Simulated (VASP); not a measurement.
# CrF2 (P-3m1) in VASP: a series of runs, part 2 of 3

VASP 6.6.1. The steps go on from the part before.

### Step 3. Band structure, AM05, collinear spin, ferromagnetic start

POSCAR reads:

```
CrF2
1.0
    3.0364826400      0.0000000000      0.0000000000
   -1.5182413200      2.6296711100      0.0000000000
    0.0000000000      0.0000000000      4.8984767100
Cr F
1 2
Direct
    0.0000000000      0.0000000000      0.0000000000
    0.3333333333      0.6666666667      0.2520000000
    0.6666666667      0.3333333333      0.7480000000
```

INCAR.step1 reads:

```
SYSTEM = CrF2
PREC = Accurate ; ENCUT = 520
EDIFF = 1E-6 ; ISMEAR = -1
SIGMA = 0.05 ; LREAL = .FALSE.
LASPH = .TRUE. ; NELM = 100
ALGO = Normal ; ISIF = 2
LWAVE = .FALSE. ; LCHARG = .TRUE.
ISPIN = 2 ; MAGMOM = 3 0 0
LORBIT = 11 ; LMAXMIX = 4
GGA = AM ; NBANDS = 24
```

KPOINTS.step1 reads:

```
regular mesh
0
G
  7 7 5
  0 0 0
```

INCAR.step2 reads:

```
SYSTEM = CrF2
PREC = Accurate ; ENCUT = 520
EDIFF = 1E-6 ; ISMEAR = 0
SIGMA = 0.05 ; LREAL = .FALSE.
LASPH = .TRUE. ; NELM = 100
ALGO = Normal ; ISIF = 2
LWAVE = .FALSE. ; LCHARG = .FALSE.
ISPIN = 2 ; MAGMOM = 3 0 0
LORBIT = 11 ; LMAXMIX = 4
GGA = AM ; NBANDS = 24
ICHARG = 11
```

KPOINTS.step2 reads:

```
path GMKGALHA,LM,KH
20
line-mode
reciprocal
 0.0000000000  0.0000000000  0.0000000000  G
 0.5000000000  0.0000000000  0.0000000000  M

 0.5000000000  0.0000000000  0.0000000000  M
 0.3333333333  0.3333333333  0.0000000000  K

 0.3333333333  0.3333333333  0.0000000000  K
 0.0000000000  0.0000000000  0.0000000000  G

 0.0000000000  0.0000000000  0.0000000000  G
 0.0000000000  0.0000000000  0.5000000000  A

 0.0000000000  0.0000000000  0.5000000000  A
 0.5000000000  0.0000000000  0.5000000000  L

 0.5000000000  0.0000000000  0.5000000000  L
 0.3333333333  0.3333333333  0.5000000000  H

 0.3333333333  0.3333333333  0.5000000000  H
 0.0000000000  0.0000000000  0.5000000000  A

 0.5000000000  0.0000000000  0.5000000000  L
 0.5000000000  0.0000000000  0.0000000000  M

 0.3333333333  0.3333333333  0.0000000000  K
 0.3333333333  0.3333333333  0.5000000000  H
```

Potentials or basis: VASP PAW PBE potentials, release 64 (Cr_pv, F).

Command:

```console
> cat potpaw_PBE.64/Cr_pv/POTCAR potpaw_PBE.64/F/POTCAR > POTCAR
> cp INCAR.step1 INCAR
> cp KPOINTS.step1 KPOINTS
> mpirun -np 1 vasp_std > vasp.out
> cp INCAR.step2 INCAR
> cp KPOINTS.step2 KPOINTS
> mpirun -np 1 vasp_std > vasp.out
```

Wall time 1.9 min (1 thread of Intel Xeon 6975P-C (Granite Rapids), shared host); peak memory 0.33 GiB.

It converged, with:

```
Band gap along the path : none (metal or under the smearing width)
Net moment              : 4.00 μB per cell
```

Levels at the corners of the path, in eV from the Fermi level:
Spin up:
```
point  band 12  band 13  band 14  band 15  band 16  band 17  band 18  band 19
    Γ    -1.70    -1.70    -1.57    -0.09    -0.09     0.84     5.61     6.21
    M    -2.29    -0.89    -0.87    -0.01     0.20     5.36     5.61     7.42
    M    -2.29    -0.89    -0.87    -0.01     0.20     5.36     5.61     7.42
    K    -1.33    -1.33    -1.27     0.02     0.02     5.61     7.82     7.82
    K    -1.33    -1.33    -1.27     0.02     0.02     5.61     7.82     7.82
    Γ    -1.70    -1.70    -1.57    -0.09    -0.09     0.84     5.61     6.21
    Γ    -1.70    -1.70    -1.57    -0.09    -0.09     0.84     5.61     6.21
    A    -1.71    -1.71    -1.51    -0.05    -0.05     2.07     4.57     5.61
    A    -1.71    -1.71    -1.51    -0.05    -0.05     2.07     4.57     5.61
    L    -2.28    -0.89    -0.87    -0.04     0.16     5.52     5.61     7.48
    L    -2.28    -0.89    -0.87    -0.04     0.16     5.52     5.61     7.48
    H    -1.36    -1.36    -1.25     0.12     0.12     5.61     7.98     7.98
    H    -1.36    -1.36    -1.25     0.12     0.12     5.61     7.98     7.98
    A    -1.71    -1.71    -1.51    -0.05    -0.05     2.07     4.57     5.61
    L    -2.28    -0.89    -0.87    -0.04     0.16     5.52     5.61     7.48
    M    -2.29    -0.89    -0.87    -0.01     0.20     5.36     5.61     7.42
    K    -1.33    -1.33    -1.27     0.02     0.02     5.61     7.82     7.82
    H    -1.36    -1.36    -1.25     0.12     0.12     5.61     7.98     7.98
```
Spin down:
| point | band 7 | band 8 | band 9 | band 10 | band 11 | band 12 | band 13 | band 14 | band 15 | band 16 |
| --- | --- | --- | --- | --- | --- | --- | --- | --- | --- | --- |
| Γ | -6.18 | -6.18 | -5.38 | -5.38 | -5.23 | 1.40 | 1.85 | 1.85 | 2.26 | 2.76 |
| M | -6.78 | -6.21 | -6.17 | -6.10 | -5.95 | 0.81 | 2.74 | 2.87 | 2.91 | 3.13 |
| M | -6.78 | -6.21 | -6.17 | -6.10 | -5.95 | 0.81 | 2.74 | 2.87 | 2.91 | 3.13 |
| K | -6.85 | -6.85 | -6.17 | -6.17 | -6.09 | 1.96 | 1.96 | 2.35 | 2.96 | 2.96 |
| K | -6.85 | -6.85 | -6.17 | -6.17 | -6.09 | 1.96 | 1.96 | 2.35 | 2.96 | 2.96 |
| Γ | -6.18 | -6.18 | -5.38 | -5.38 | -5.23 | 1.40 | 1.85 | 1.85 | 2.26 | 2.76 |
| Γ | -6.18 | -6.18 | -5.38 | -5.38 | -5.23 | 1.40 | 1.85 | 1.85 | 2.26 | 2.76 |
| A | -6.15 | -6.12 | -6.12 | -5.46 | -5.46 | 1.65 | 1.84 | 1.84 | 2.79 | 2.79 |
| A | -6.15 | -6.12 | -6.12 | -5.46 | -5.46 | 1.65 | 1.84 | 1.84 | 2.79 | 2.79 |
| L | -7.18 | -6.25 | -6.13 | -5.80 | -5.70 | 0.86 | 2.78 | 2.82 | 2.91 | 3.10 |
| L | -7.18 | -6.25 | -6.13 | -5.80 | -5.70 | 0.86 | 2.78 | 2.82 | 2.91 | 3.10 |
| H | -7.05 | -6.71 | -6.38 | -5.96 | -5.96 | 1.97 | 1.97 | 2.43 | 3.03 | 3.03 |
| H | -7.05 | -6.71 | -6.38 | -5.96 | -5.96 | 1.97 | 1.97 | 2.43 | 3.03 | 3.03 |
| A | -6.15 | -6.12 | -6.12 | -5.46 | -5.46 | 1.65 | 1.84 | 1.84 | 2.79 | 2.79 |
| L | -7.18 | -6.25 | -6.13 | -5.80 | -5.70 | 0.86 | 2.78 | 2.82 | 2.91 | 3.10 |
| M | -6.78 | -6.21 | -6.17 | -6.10 | -5.95 | 0.81 | 2.74 | 2.87 | 2.91 | 3.13 |
| K | -6.85 | -6.85 | -6.17 | -6.17 | -6.09 | 1.96 | 1.96 | 2.35 | 2.96 | 2.96 |
| H | -7.05 | -6.71 | -6.38 | -5.96 | -5.96 | 1.97 | 1.97 | 2.43 | 3.03 | 3.03 |

Caveat: the log is that of the step along the path at fixed density, whose energy, stress, charges and moments have no meaning; a cell with one magnetic atom can't hold antiferromagnetic order, which such compounds often take; semilocal functionals often make such compounds metallic where correlation or magnetic order opens a gap, which also shifts bond lengths.

### Step 4. Band structure, PW91, collinear spin, ferromagnetic start

POSCAR is that of step 3.

INCAR.step1, as its differences from that of step 3:

```diff
@@ -9,2 +9,2 @@
 LORBIT = 11 ; LMAXMIX = 4
-GGA = AM ; NBANDS = 24
+GGA = 91 ; NBANDS = 24
```

KPOINTS.step1 is that of step 3.

INCAR.step2, as its differences from that of step 3:

```diff
@@ -9,3 +9,3 @@
 LORBIT = 11 ; LMAXMIX = 4
-GGA = AM ; NBANDS = 24
+GGA = 91 ; NBANDS = 24
 ICHARG = 11
```

KPOINTS.step2 is that of step 3.

Potentials or basis: VASP PAW PBE potentials, release 64 (Cr_pv, F).

Command:

```console
> cat potpaw_PBE.64/Cr_pv/POTCAR potpaw_PBE.64/F/POTCAR > POTCAR
> cp INCAR.step1 INCAR
> cp KPOINTS.step1 KPOINTS
> mpirun -np 1 vasp_std > vasp.out
> cp INCAR.step2 INCAR
> cp KPOINTS.step2 KPOINTS
> mpirun -np 1 vasp_std > vasp.out
```

OUTCAR:

```text
SYSTEM = CrF2
   PREC = Accurate
   ENCUT = 520
   EDIFF = 1E-6
   ISMEAR = 0
   LREAL = .FALSE.
   LASPH = .TRUE.
   NELM = 100
   ISIF = 2
   ISPIN = 2
   LORBIT = 11
   GGA = 91
   ICHARG = 11

 ion  position               nearest neighbor table
   1  0.000  0.000  0.000-   2 2.14   3 2.14   3 2.14   2 2.14   3 2.14   2 2.14
   2  0.333  0.667  0.252-   1 2.14   1 2.14   1 2.14
   3  0.667  0.333  0.748-   1 2.14   1 2.14   1 2.14

  LATTYP: Found a hexagonal cell.
 ALAT       =     3.0364826400
 C/A-ratio  =     1.6132075466

  Lattice vectors:

[... 1511 lines left out ...]
  energy-cutoff  :      520.00
  volume of cell :       39.11
      direct lattice vectors                 reciprocal lattice vectors
     3.036482640  0.000000000  0.000000000     0.329328410  0.190137846  0.000000000
    -1.518241320  2.629671110  0.000000000     0.000000000  0.380275692  0.000000000
     0.000000000  0.000000000  4.898476710     0.000000000  0.000000000  0.204145096

 POSITION                                       TOTAL-FORCE (eV/Angst)
 -----------------------------------------------------------------------------------
      0.00000      0.00000      0.00000        -0.000000      0.000000      0.000000
     -0.00000      1.75311      1.23442         0.000000     -0.000000     -1.084395
      1.51824      0.87656      3.66406        -0.000000      0.000000      1.084395
 -----------------------------------------------------------------------------------
    total drift:                               -0.000000      0.000000      0.000000

  FREE ENERGIE OF THE ION-ELECTRON SYSTEM (eV)
  ---------------------------------------------------
  free  energy   TOTEN  =       -18.5280692832 eV

  energy  without entropy=      -18.5195642384  energy(sigma->0) =      -18.52381676

 total charge

# of ion       s       p       d       tot
------------------------------------------
    1        0.163   6.150   4.122  10.434
    2        1.735   4.343   0.000   6.078
    3        1.735   4.343   0.000   6.078
--------------------------------------------------
tot          3.632  14.837   4.122  22.591

 magnetization (x)

# of ion       s       p       d       tot
------------------------------------------
    1        0.016   0.016   3.622   3.654
    2        0.004   0.050   0.000   0.053
    3        0.004   0.050   0.000   0.053
--------------------------------------------------
tot          0.023   0.115   3.622   3.761
```

OUTCAR.step1:

```text
SYSTEM = CrF2
   PREC = Accurate
   ENCUT = 520
   EDIFF = 1E-6
   ISMEAR = -1
   LREAL = .FALSE.
   LASPH = .TRUE.
   NELM = 100
   ISIF = 2
   ISPIN = 2
[... 1556 lines left out ...]
------------------------------------------
    1        0.165   6.157   4.117  10.439
    2        1.738   4.326   0.000   6.064
    3        1.738   4.326   0.000   6.064
--------------------------------------------------
tot          3.641  14.808   4.117  22.566

 magnetization (x)

# of ion       s       p       d       tot
------------------------------------------
    1        0.017   0.017   3.622   3.656
    2        0.005   0.044   0.000   0.049
    3        0.005   0.044   0.000   0.049
--------------------------------------------------
tot          0.027   0.105   3.622   3.754
```

Run time: 98 s. Hardware: 1 thread of Intel Xeon 6975P-C (Granite Rapids), shared host; peak memory 0.33 GiB.

Results:

* Band gap along the path: none (metal or under the smearing width)
* Net moment: 4.00 μB per cell

Levels at the corners of the path, in eV from the Fermi level:
Spin up:
```tsv
point	band 12	band 13	band 14	band 15	band 16	band 17	band 18	band 19
Γ	-1.79	-1.79	-1.67	-0.09	-0.09	0.82	5.35	6.24
M	-2.36	-1.00	-0.99	-0.01	0.20	5.35	5.40	7.42
M	-2.36	-1.00	-0.99	-0.01	0.20	5.35	5.40	7.42
K	-1.43	-1.43	-1.37	0.02	0.02	5.35	7.86	7.86
K	-1.43	-1.43	-1.37	0.02	0.02	5.35	7.86	7.86
Γ	-1.79	-1.79	-1.67	-0.09	-0.09	0.82	5.35	6.24
Γ	-1.79	-1.79	-1.67	-0.09	-0.09	0.82	5.35	6.24
A	-1.80	-1.80	-1.62	-0.05	-0.05	2.06	4.52	5.35
A	-1.80	-1.80	-1.62	-0.05	-0.05	2.06	4.52	5.35
L	-2.36	-1.00	-0.98	-0.04	0.17	5.35	5.58	7.49
L	-2.36	-1.00	-0.98	-0.04	0.17	5.35	5.58	7.49
H	-1.45	-1.45	-1.35	0.12	0.12	5.35	8.04	8.04
H	-1.45	-1.45	-1.35	0.12	0.12	5.35	8.04	8.04
A	-1.80	-1.80	-1.62	-0.05	-0.05	2.06	4.52	5.35
L	-2.36	-1.00	-0.98	-0.04	0.17	5.35	5.58	7.49
M	-2.36	-1.00	-0.99	-0.01	0.20	5.35	5.40	7.42
K	-1.43	-1.43	-1.37	0.02	0.02	5.35	7.86	7.86
H	-1.45	-1.45	-1.35	0.12	0.12	5.35	8.04	8.04
```
Spin down:
| point | band 9 | band 10 | band 11 | band 12 | band 13 | band 14 |
| --- | --- | --- | --- | --- | --- | --- |
| Γ | -5.52 | -5.52 | -5.36 | 1.21 | 1.62 | 1.62 |
| M | -6.30 | -6.24 | -6.09 | 0.60 | 2.51 | 2.63 |
| M | -6.30 | -6.24 | -6.09 | 0.60 | 2.51 | 2.63 |
| K | -6.30 | -6.30 | -6.23 | 1.75 | 1.75 | 2.12 |
| K | -6.30 | -6.30 | -6.23 | 1.75 | 1.75 | 2.12 |
| Γ | -5.52 | -5.52 | -5.36 | 1.21 | 1.62 | 1.62 |
| Γ | -5.52 | -5.52 | -5.36 | 1.21 | 1.62 | 1.62 |
| A | -6.25 | -5.59 | -5.59 | 1.44 | 1.61 | 1.61 |
| A | -6.25 | -5.59 | -5.59 | 1.44 | 1.61 | 1.61 |
| L | -6.26 | -5.93 | -5.83 | 0.65 | 2.55 | 2.58 |
| L | -6.26 | -5.93 | -5.83 | 0.65 | 2.55 | 2.58 |
| H | -6.52 | -6.09 | -6.09 | 1.76 | 1.76 | 2.20 |
| H | -6.52 | -6.09 | -6.09 | 1.76 | 1.76 | 2.20 |
| A | -6.25 | -5.59 | -5.59 | 1.44 | 1.61 | 1.61 |
| L | -6.26 | -5.93 | -5.83 | 0.65 | 2.55 | 2.58 |
| M | -6.30 | -6.24 | -6.09 | 0.60 | 2.51 | 2.63 |
| K | -6.30 | -6.30 | -6.23 | 1.75 | 1.75 | 2.12 |
| H | -6.52 | -6.09 | -6.09 | 1.76 | 1.76 | 2.20 |

Caveat: the log is that of the step along the path at fixed density, whose energy, stress, charges and moments have no meaning; a cell with one magnetic atom can't hold antiferromagnetic order, which such compounds often take; semilocal functionals often make such compounds metallic where correlation or magnetic order opens a gap, which also shifts bond lengths.

[end of part 2 of 3]
